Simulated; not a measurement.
The calculation used an electronic-structure code, DFT PBE, scalar-relativistic, plane waves, PAW. All cells share a 420 eV cutoff and Γ-centred k meshes spaced about 0.3 Å⁻¹ or finer (0.25 for metals, 2π included). No spin polarisation.

Temperature and zero-point effects are left out.

Two forms of LiSc₂AlN₂ were relaxed alike.

A.

```
CELL_PARAMETERS angstrom
3.77154 0.00000 0.00000
0.00000 3.77154 0.00000
0.00000 0.00000 6.39076
ATOMIC_POSITIONS crystal
Li 0.00000 0.00000 0.50000
Sc 0.50000 0.50000 0.79028
Sc 0.50000 0.50000 0.20972
Al 0.00000 0.00000 0.00000
N 0.50000 0.00000 0.00000
N 0.00000 0.50000 0.00000
```

B.

```
CELL_PARAMETERS angstrom
-2.21402 2.21402 4.09031
2.21402 -2.21402 4.09031
2.21402 2.21402 -4.09031
ATOMIC_POSITIONS crystal
Li 0.00000 0.00000 0.00000
Sc 0.75000 0.25000 0.50000
Sc 0.25000 0.75000 0.50000
Al 0.50000 0.50000 0.00000
N 0.26002 0.26002 0.00000
N 0.73998 0.73998 0.00000
```

Question: Which is lower in energy, and by how much?

Answer: B is lower, by 270 meV/atom. A has space group P4/mmm (No. 123), 15.2 Å³/atom and no gap on its mesh; B has space group I4/mmm (No. 139), 13.4 Å³/atom and no gap. Counting N atoms around Al, Li and Sc (those within 1.25 times the shortest such distance or 1.15 times the sum of covalent radii; the shortest distance is added where it is long for a bond), A has Li 8 from 3.7 Å, Sc 4, Al 4 and B has Li 2, Sc 4, Al 2. The denser one is the lower, and pressure would at first widen the difference. In A, around Li lie 2 Al at 3.20 Å and 8 Sc at 3.25 Å; around Sc lie 4 N at 2.31 Å, 1 Sc at 2.68 Å, 4 Al at 2.98 Å, 4 Li at 3.25 Å and 5 Sc at 3.71–3.77 Å; around Al lie 4 N at 1.89 Å, 8 Sc at 2.98 Å and 2 Li at 3.20 Å; N is surrounded by 2 Al at 1.89 Å and 4 Sc at 2.31 Å. In B, around Li lie 2 N at 2.13 Å and 8 Sc at 3.01 Å; Sc is surrounded by 4 N at 2.22 Å, 4 Al at 3.01 Å, 4 Li at 3.01 Å and 4 Sc at 3.13 Å; Al is surrounded by 2 N at 1.96 Å and 8 Sc at 3.01 Å; around N lie 1 Al at 1.96 Å, 1 Li at 2.13 Å and 4 Sc at 2.22 Å. Both come from trial cells of a structure search.

Trial moments fell under 0.15 μB along the way in P4/mmm and I4/mmm; another start might hold them. With atoms moved at random, B came back, yet its phonons dip to 11i cm⁻¹, so its stability is open. Other cells relaxed within their symmetry can be saddle points.

Wall times, where recorded: PBE single point (4 runs, 6 atoms), 6.1 to 8.5 s each on one thread; PBE cell relaxation (2 runs, 6 atoms), 24 to 31 s each on one thread; PBE phonon run, 6.4 min on 3 threads. They ran on Intel Xeon Platinum 8488C (Sapphire Rapids). Launch command of the longest: `dft run input.yaml --threads 3 --pin off --max-ram 7680MiB --backend cpu --events-out ev --progress --plain --runs-dir out`. Each time covers all that its run computed. The hosts were shared, and the program was a development build.
